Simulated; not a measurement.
# Si, fcc: geometry optimisation

Theory: DFT, BLYP, plane waves (420 eV) with PAW, scalar-relativistic. The PAW files were generated under PBE, with cores re-solved for the functional.

k-point mesh 14×14×14, Fermi-Dirac smearing 0.1 eV, no spin polarisation. Cell and atoms relax.

Starting structure:

```yaml
crystal:
  lattice:
    - [0.0, 1.9581061854, 1.9581061854]
    - [1.9581061854, 0.0, 1.9581061854]
    - [1.9581061854, 1.9581061854, 0.0]
  atoms:
    - { symbol: Si, position: [0.0, 0.0, 0.0] }
hamiltonian:
  xc: blyp
  pseudopotentials:
    kind: paw
    paw:
      Si: "pseudopotentials/Si.paw"
basis:
  ecutwfc: 420
  fft_grid_basis: typed
kpoints:
  mp_grid: { grid: [14, 14, 14], shift: [0, 0, 0] }
magnetization:
  spin_polarized: false
scf:
  occupations: { method: fermi_dirac, width: 0.1 }
relax:
  max_steps: 60
  f_tol: 0.01
  cell: {}
```

What cell does the relaxation end in?

Fm-3m with a = 4.050 Å; 16.60 Å³ per atom against 15.02 at the start (10.6 %).

How much energy does the relaxation gain?

28.6 meV per atom.

The BLYP relaxation behind this needed 4.1 s of wall time on 2 threads of Intel Xeon Platinum 8259CL (Skylake/Cascade Lake). The host was shared, so the time is rough. The program was a development build.
